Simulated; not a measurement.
Computed with an electronic-structure code, DFT PBE, scalar-relativistic, plane waves, PAW. Settings: cutoff 420 eV, Γ-centred meshes spaced at most about 0.3 Å⁻¹, and about 0.25 Å⁻¹ or finer for metals (2π included), Gaussian smearing. No spin polarisation.

Temperature and zero-point effects are left out.

Compare these two cells of NbAlF3, each relaxed at this level.

1.

```cif
data_structure
_symmetry_space_group_name_H-M 'P-31m'
_symmetry_Int_Tables_number 162
_cell_length_a 4.7072
_cell_length_b 4.7072
_cell_length_c 11.0185
_cell_angle_alpha 90.000
_cell_angle_beta 90.000
_cell_angle_gamma 120.000
_cell_volume 211.44
loop_
_atom_site_label
_atom_site_type_symbol
_atom_site_symmetry_multiplicity
_atom_site_Wyckoff_symbol
_atom_site_fract_x
_atom_site_fract_y
_atom_site_fract_z
_atom_site_occupancy
Al1 Al 2 c 0.66667 0.33333 0.00000 1
Nb1 Nb 2 d 0.33333 0.66667 0.50000 1
F1 F 6 k 0.63496 0.63496 0.09161 1
```

2.

```cif
data_structure
_symmetry_space_group_name_H-M 'Cmcm'
_symmetry_Int_Tables_number 63
_cell_length_a 2.7170
_cell_length_b 11.4898
_cell_length_c 8.5029
_cell_angle_alpha 90.000
_cell_angle_beta 90.000
_cell_angle_gamma 90.000
_cell_volume 265.44
loop_
_atom_site_label
_atom_site_type_symbol
_atom_site_symmetry_multiplicity
_atom_site_Wyckoff_symbol
_atom_site_fract_x
_atom_site_fract_y
_atom_site_fract_z
_atom_site_occupancy
Al1 Al 4 c 0.50000 0.26508 0.25000 1
Nb1 Nb 4 a 0.00000 0.00000 0.50000 1
F1 F 4 c 0.50000 0.48562 0.25000 1
F2 F 8 f 0.50000 0.14132 0.41296 1
```

Question: Which is lower in energy, and by how much?

Answer: Cell 1 is lower, by 130 meV/atom. Cell 1 has space group P-31m (No. 162), 21.1 Å³/atom and no gap on its mesh; cell 2 has space group Cmcm (No. 63), 13.3 Å³/atom and no gap. Counting F atoms around Al and Nb (those within 1.25 times the shortest such distance or 1.15 times the sum of covalent radii, 1.27 where that leaves under three; a plus sign parts nearer from farther groups; the shortest distance is added where it exceeds 1.18 times the sum of covalent radii), cell 1 has Nb 6+6 from 4.7 Å, Al 6 and cell 2 has Nb 6, Al 2. In cell 1, Al is surrounded by 6 F at 1.81 Å; Nb has 3 Nb at 2.72 Å; F has 2 Al at 1.81 Å. In cell 2, around Al lie 2 F at 1.99 Å and 1 F at 2.53 Å; Nb has 6 F at 2.13–2.24 Å and 2 Nb at 2.72 Å; around F on a site of symmetry m2m lie 2 Nb at 2.13 Å, 1 Al at 2.53 Å and 6 F at 2.64–2.72 Å; 1 more site not described. Both come from invented guesses. The lowest form computed isn't among them: it has space group R-3 (No. 148), 14.1 Å³/atom and lies 22 meV/atom below the best shown.

No dispersion correction is applied, so the spacing and binding between layers, chains or molecules are poorly described (P-31m), and this can change margins and order among such cells. A magnetic state wasn't ruled out in cells without spin, among them P-31m, Cmcm. Cells relaxed within their symmetry can be saddle points. Some structure types and database cells were kept out of the candidates from the start, so a known form may be missing.
